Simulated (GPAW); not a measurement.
HoS:

```xyz
2
Lattice="0.0000 2.7305 2.7305 2.7305 0.0000 2.7305 2.7305 2.7305 0.0000" Properties=species:S:1:pos:R:3 pbc="T T T"
Ho    2.7305    2.7305    2.7305
S     0.0000    0.0000    0.0000
```

The cell comes from a database or a generator and needn't be the stable form of this composition.

Base run:

```yaml
Program: GPAW 26.7.0
Functional: PBE
Potentials_or_basis: GPAW PAW data sets (gpaw-data 1.2.1)
Cutoff: 600 eV
Basis: pw
k_mesh: 6 × 6 × 6
Occupations: gaussian, width 0.05 eV
Spin: collinear spin, ferromagnetic start
Starting_moments: "[4.0, 0.0] μB"
Hubbard_terms: Ho f U = 5 eV
```

Its results: band gap on the k mesh none (metal or under the smearing width); pressure 11.1 GPa; net moment 3.31 μB per cell; site moments Ho +3.33; S -0.02 μB.

Problem. The run is repeated on the same cell with these changes: hubbard terms from Ho f U = 5 eV to Ho f U = 1.5 eV. What comes out?

Solution. Band gap on the k mesh none (metal or under the smearing width); pressure 6.6 GPa; net moment 3.36 μB per cell; site moments Ho +3.46; S -0.01 μB.

Caveats: the cutoff is short for stress and forces, so pressures can be off by a GPa or more; one-centre terms of the f shell are cut off; the magnetic or orbital state may not be the lowest; spin-orbit coupling is left out, which moves the levels of the heavy elements.

Timing: of two timed runs behind this (inputs of 2 atoms), the shorter took 38 s of wall time and the longer 73 s, on one thread of Intel Xeon 6975P-C (Granite Rapids) or Intel Xeon Platinum 8488C (Sapphire Rapids). The hosts were shared, so the times are rough.
